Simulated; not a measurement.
input.yaml

```yaml
crystal:
  lattice:
    - [2.5303177015, 0.0, 0.0]
    - [0.0, 2.5303177015, 0.0]
    - [0.0, 0.0, 2.5303177015]
  atoms:
    - { symbol: Si, position: [0.0, 0.0, 0.0] }
hamiltonian:
  xc: pbe
  pseudopotentials:
    kind: paw_fr
    paw:
      Si: "pseudopotentials/Si.paw"
basis:
  ecutwfc: 420
  fft_grid_basis: typed
kpoints:
  mp_grid: { grid: [12, 12, 12], shift: [0, 0, 0] }
magnetization:
  noncollinear: true
  spin_orbit: true
scf:
  occupations: { method: fermi_dirac, width: 0.1 }
output:
  write_density: true
  write_potential: true
  elf: true
  volumetric_format: npy
```

Terminal output

```
Engine: dft, x86_64-unknown-linux-gnu
Pseudopotentials: kind: paw_fr
Pseudopotential: Si, paw_fr, valence charge 4, recommended cutoff 420 eV (normal) 
Functional definition: PBE
  parameter kappa = 0.804
  parameter beta = 0.06672455060314922
  exchange = pbe_x(kappa = kappa, mu = beta*pi^2/3)
  correlation = pbe_c(beta = beta)
non-collinear run that drives no moment, with spin-orbit: no starting moment large enough to seed its density (crystal.atoms[].spin), no starting occupations that ask for one, no magnetisation constraint and no magnetic field, so the semilocal B_xc is pinned to zero
Crystal: 1 atoms, lattice volume = 16.200 Å³
Basis set: ecut = 420 eV, 305 PW (Γ)
Bands: 12, of which v1, the nominal top of the filled ones, is band 4 counted from 1 (3 counted from 0)
Symmetry: 48 space group operations + 48 with time reversal
Magnetic group: BNS 221.93 (UNI 1595), of the structure as read, at distance tolerance 2.5e-5 Å
k-points: 84 of 1728
Projection manifold: j_resolved (fully-relativistic pseudo-atomic orbitals)
Non-local potential: Si, projectors of the file, l = 0: 2, l = 1: 4, l = 2: 4
PAW form: soft (Blöchl's): semilocal exchange-correlation on the pseudo side does not see the compensation charge
PAW one-centre angular grid: Si, 110 points (default); XC on 64 Gauss nodes
Initial density: superposition of atomic densities (chi_scale 0.1, normalization cell)
Initial wavefunctions: pseudopotential atomic-orbital guess
Functional: x = pbe(κ = 0.804, μ = 0.2195149727645171), c = pbe(β = 0.06672455060314922)
SCF iter   1: F=—  HF=-635.458483 eV  |F-HF|=—  |Δ(HF+E_count)|=         —  Δρ=2.21e-2  dr2=4.76e-2  dr2_m=0.00e0 (ungated)  ethr=3.10e-3  |M|=0.00e0 ∫|m|=0.00e0 μB  |m|>n=0.0e0 m-floor=0.0e0 τ_xc=0.0e0  β_m=0.30  ⟨swp⟩=5.3  Hψ=3896  notcnv=0  defer=26
SCF iter   2: F=—  HF=-635.459985 eV  |F-HF|=—  |Δ(HF+E_count)|=   1.50e-3  Δρ=1.56e-2  dr2=2.35e-2  dr2_m=0.00e0 (ungated)  ethr=1.19e-3  |M|=0.00e0 ∫|m|=0.00e0 μB  |m|>n=0.0e0 m-floor=0.0e0 τ_xc=0.0e0  β_m=0.65  ⟨swp⟩=1.1  Hψ=845  notcnv=0  defer=44
SCF iter   3: F=—  HF=-635.461799 eV  |F-HF|=—  |Δ(HF+E_count)|=   1.81e-3  Δρ=4.62e-4  dr2=4.59e-5  dr2_m=0.00e0 (ungated)  ethr=5.88e-4  |M|=0.00e0 ∫|m|=0.00e0 μB  |m|>n=0.0e0 m-floor=0.0e0 τ_xc=0.0e0  β_m=0.82  ⟨swp⟩=1.9  Hψ=518  notcnv=0  defer=52
SCF iter   4: F=—  HF=-635.461789 eV  |F-HF|=—  |Δ(HF+E_count)|=   1.03e-5  Δρ=9.71e-5  dr2=6.40e-7  dr2_m=0.00e0 (ungated)  ethr=1.15e-6  |M|=0.00e0 ∫|m|=0.00e0 μB  |m|>n=0.0e0 m-floor=0.0e0 τ_xc=0.0e0  β_m=0.80  ⟨swp⟩=2.0  Hψ=581  notcnv=0  defer=52
SCF iter   5: F=-635.461789 eV  HF=-635.461789 eV  |F-HF|=3.22e-9  |Δ(HF+E_count)|=   1.33e-7  Δρ=2.56e-5  dr2=4.86e-8  dr2_m=0.00e0 (ungated)  ethr=2.50e-9  |M|=0.00e0 ∫|m|=0.00e0 μB  |m|>n=0.0e0 m-floor=0.0e0 τ_xc=0.0e0  ⟨swp⟩=6.1  Hψ=2416  notcnv=0
SCF 1 converged in 5 iterations: F = -635.461789 eV  dr2 = 4.86e-8
SCF converged after 5 iterations
Magnetization: |M| = 0.0000 μB,  M = (+0.0000, +0.0000, +0.0000) μB
Absolute magnetization: 0.0000 μB (∫|m|)
  site 0: m = (+0.0000, +0.0000, +0.0000) μB, |m| = 0.0000 μB  (R = 1.04 Å)
Free energy (F): -635.461789 eV
Harris-Foulkes:  -635.461789 eV  (|F-HF|=3.22e-9)
Internal energy: -635.446337 eV  (E = F + TS)
E sigma→0 (E₀):  -635.454063 eV
Entropy (-TS):   -0.015452 eV (-15.452 meV/atom)
Fermi energy:    8.736313 eV
--- Per-component energies (eV) ---
  E_band       = 14.133721
  E_kinetic    = 40.311726
  E_local      = -6.127380  (includes V_loc(G=0)·N_el)
  E_nonlocal   = 25.634620
  E_hartree    = 1.790334
  E_xc         = -55.478319
  E_vxc        = -47.140865  (∫ρ·V_xc dr)
  E_paw        = -512.404367  (= ΣΔE_a)
  E_vpaw       = -2.125255  (= ΣTr[D̂ρ^β])
  E_aug_tail   = 0.000007  (compensation charges beyond the density's cutoff)
  E_ewald      = -129.172958
  E_smearing   = -0.015452  (= −TS)
  E_closure    = 0.000000  (closes the sum)
  Σ components = -635.461789   (vs F -635.461789, Δ=0.00e0)
--- Band table (eV; the first three rows and the last of 84) ---
  k-point 0: bands = ["-4.4314", "-4.4314", "16.1996", "16.1996", "16.1996", "16.1996", "16.3946", "16.3946", "16.4594", "16.4594", "16.4594", "16.4594"]
  k-point 1: bands = ["-4.2774", "-4.2774", "13.4522", "13.4522", "16.3233", "16.3233", "16.5437", "16.5437", "16.5869", "16.5869", "18.9389", "18.9389"]
  k-point 2: bands = ["-3.8170", "-3.8170", "10.6237", "10.6237", "16.6854", "16.6854", "16.9233", "16.9233", "16.9668", "16.9668", "20.9433", "20.9433"]
  k-point 83: bands = ["9.2673", "9.2673", "9.3229", "9.3229", "9.3229", "9.3229", "12.2979", "12.2979", "13.8909", "13.8909", "13.8909", "13.8909"]
```

Launched by

```sh
dft run input.yaml --threads 1 --pin off --max-ram 3584MiB --backend cpu --events-out ev --progress --plain --runs-dir out
```

On 1 thread of Intel(R) Xeon(R) Platinum 8259CL CPU @ 2.50GHz (Skylake/Cascade Lake) (shared host) this took about 6.8 s of wall time and 6 s of CPU time.
